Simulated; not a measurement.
**Ti started on a Si site and Ti started on a Si site, 4.40 Å apart on the ideal sites in α-quartz SiO2, 72 atoms, charge 0**

All numbers come from an electronic-structure code (PAW, plane waves, no spin–orbit coupling) at the single k point (¼, ¼, ¼) without its symmetry partners. The atoms were relaxed with PBEsol in a fixed cell; other functionals are single points on those atoms unless said otherwise. The valence top and gap of the host come from its small cell on a dense mesh, with the band extrema sought between the mesh points, lined up by the mean potential, PBEsol gap 5.72 eV, HSE06 gap 7.67 eV, r²SCAN gap 6.49 eV.

Cell: a = 9.902 Å, b = 9.902 Å, c = 10.886 Å, α = 90.00°, β = 90.00°, γ = 120.00°.

Nearest atoms after relaxation, from the placed atom (for vacancies from the middle of the vacant sites): O at 1.79 Å, O at 1.80 Å, O at 1.80 Å, O at 1.80 Å, Si at 3.15 Å, Si at 3.18 Å, Si at 3.18 Å, Si at 3.20 Å.

Chemical potentials μ are those of reference phases of the elements at zero temperature by the same functional (the usual solids, diamond for C, grey Sn, and the molecules H2, N2, O2, F2, Cl2, Br2 and S8).

| functional | E(defect) − E(host) − Σ nμ + q·E_VBM (eV) | monopole (eV) | alignment (eV) | formation energy at E_F = VBM (eV) | moment (μB) | wall time, shared host |
| --- | --- | --- | --- | --- | --- | --- |
| PBEsol | -0.49 | 0.00 | 0.00 | -0.49 | 0 (no spin) | 20 s on NVIDIA H100 (relaxation) |
| HSE06 | -0.75 | 0.00 | 0.00 | -0.75 | 0 (no spin) | 55 s on NVIDIA H100 |
| r²SCAN | -0.63 | 0.00 | 0.00 | -0.63 | 0 (no spin) | 15 s on NVIDIA H100 |

HSE06 one-electron levels near the gap (the ten most localised at most), from the host's valence top:

| level (eV) | spin | filling | atoms sharing it | element of the atom with most weight |
| --- | --- | --- | --- | --- |
| 6.69 | both | 0.00 | 2.5 | Ti |
| 6.73 | both | 0.00 | 3.3 | Ti |
| 6.76 | both | 0.00 | 3.5 | Ti |
| 6.80 | both | 0.00 | 3.1 | Ti |
| 7.67 | both | 0.00 | 3.9 | Ti |
| 7.69 | both | 0.00 | 4.0 | Ti |
| 7.81 | both | 0.00 | 3.2 | Ti |
| 7.85 | both | 0.00 | 4.1 | Ti |
| 7.91 | both | 0.00 | 4.3 | Ti |
| 7.96 | both | 0.00 | 2.5 | Ti |

r²SCAN one-electron levels near the gap (the ten most localised at most), from the host's valence top:

| level (eV) | spin | filling | atoms sharing it | element of the atom with most weight |
| --- | --- | --- | --- | --- |
| 5.28 | both | 0.00 | 2.2 | Ti |
| 5.33 | both | 0.00 | 2.9 | Ti |
| 5.35 | both | 0.00 | 3.5 | Ti |
| 5.40 | both | 0.00 | 3.2 | Ti |
| 6.30 | both | 0.00 | 3.5 | Ti |
| 6.33 | both | 0.00 | 3.6 | Ti |
| 6.45 | both | 0.00 | 2.9 | Ti |
| 6.50 | both | 0.00 | 4.1 | Ti |
| 6.56 | both | 0.00 | 3.7 | Ti |
| 6.62 | both | 0.00 | 2.3 | Ti |

All elements are taken at their own reference at once; growth conditions shift these energies, within the limits that competing phases set.

The runs had no spin; a d shell or close levels can favour a state with a moment.

One k point and a cell of this size can leave errors of several tenths of an eV in such numbers.
